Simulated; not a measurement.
# LiCl: a single-point run

Aim: a sound single-point run of LiCl. The structure is shown as the input types it. The cell is built on a prototype (h-MgO type) and needn't be the phase found in nature.

Method: density functional or hybrid calculation with the settings of its input, plane waves (as first typed).

3 further runs of the same task are left out: 3 that didn't finish.

## 1. Starting point

Symmetry: P6_3/mmc, No. 194, hexagonal system. The conventional cell has a = 4.162 Å, b = 4.162 Å, c = 5.233 Å, α = 90.00°, β = 90.00°, γ = 120.00°. Around Li (site symmetry -6m2) lie 5 Cl at 2.40 to 2.62 Å. Around Cl (site symmetry -6m2) lie 5 Li at 2.40 to 2.62 Å.

As a file:

```
CELL_PARAMETERS angstrom
4.16187 0.00000 0.00000
-2.08094 3.60429 0.00000
0.00000 0.00000 5.23255
ATOMIC_POSITIONS crystal
Li 0.33333 0.66667 0.25000
Li 0.66667 0.33333 0.75000
Cl 0.66667 0.33333 0.25000
Cl 0.33333 0.66667 0.75000
```

## 2. The calculation

input.yaml reads:

```yaml
crystal:
  lattice:
    - [4.161873606, 0.0, 0.0]
    - [-2.080936803, 3.6042882701, 0.0]
    - [0.0, 0.0, 5.2325458168]
  atoms:
    - { symbol: Li, position: [0.3333333333, 0.6666666667, 0.25] }
    - { symbol: Li, position: [0.6666666667, 0.3333333333, 0.75] }
    - { symbol: Cl, position: [0.6666666667, 0.3333333333, 0.25] }
    - { symbol: Cl, position: [0.3333333333, 0.6666666667, 0.75] }
kpoints:
  mp_grid: { grid: [6, 6, 4] }
hamiltonian:
  xc: pbe
scf:
  occupations: { method: fixed }
  n_extra_bands: 5
  convergence: { dr2_threshold: 1.0e-20 }
  max_iter: 65
output:
  forces: true
  stress: true
  eigenvalues: true
```

On the command line:

```bash
$ dft run input.yaml --threads 4 --pin off --max-ram 3686MiB --backend cpu --events-out ev --progress --plain --runs-dir out
```

What happens when this is run?

The run converged and reported no error. Convergence says nothing about whether the input makes sense.

Look at the input: scf.convergence.dr2_threshold is 1.0e-20. What could go wrong: threshold needlessly tight. Once met, so tight a threshold does no harm; it costs cycles.

Run again and compare: delete scf.convergence.dr2_threshold (the default then holds).

Cost: of two timed runs behind this (inputs of 4 atoms), the shorter took 1.4 s of wall time and the longer 1.8 s, on 4 threads (processor not recorded). Among them: PBE single point, 1.4 s. The program was a development build.
